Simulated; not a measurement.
**VGa2S4 (P-3m1) at 2 levels of theory**

One geometry, relaxed with PBE; plane waves with PAW potentials, scalar-relativistic. Collinear spin, ending at 2.9 μB a primitive cell. Gaps are the least over mesh and band path; pressure is positive in compression.

```
V Ga S
1.0
     3.72418    0.00000    0.00000
    -1.86209    3.22523    0.00000
     0.00000    0.00000   12.99993
V Ga S
1 2 4
Direct
  0.00000 0.00000 0.00000
  0.33333 0.66667 0.26794
  0.66667 0.33333 0.73206
  0.66667 0.33333 0.34452
  0.33333 0.66667 0.09449
  0.33333 0.66667 0.65548
  0.66667 0.33333 0.90551
```

```json
{"level": "PBE", "cutoff (eV)": "420", "k mesh": "12×12×4", "gap (eV)": "0", "pressure (GPa)": "0.0", "largest moment (μB)": "2.21"}
```

Question: What comes out on the same cell with r2SCAN?

Answer:
```tsv
level	cutoff (eV)	k mesh	gap (eV)	pressure (GPa)	largest moment (μB)
r2SCAN	500	12×12×4	0	-1.6	2.33
```

The state reached may not be the lowest one. Moments started parallel, and an antiferromagnetic order may lie lower. The cell holds layers, chains or molecules and no dispersion correction was added, so their binding is poorly described.

It was reached by relaxing an invented guess, and it needn't be the stable form of this composition.

Run times: 4 of the runs behind this (inputs of 7 atoms) needed 15 s to 5.8 min of wall time each, on one thread of Intel Xeon 6975P-C (Granite Rapids). Among them: PBE cell relaxation (2 runs), 15 s to 5.8 min each; r2SCAN single point, 3.5 min. Each time covers all that its run computed. The hosts were shared, so the times are rough. The program was a development build.
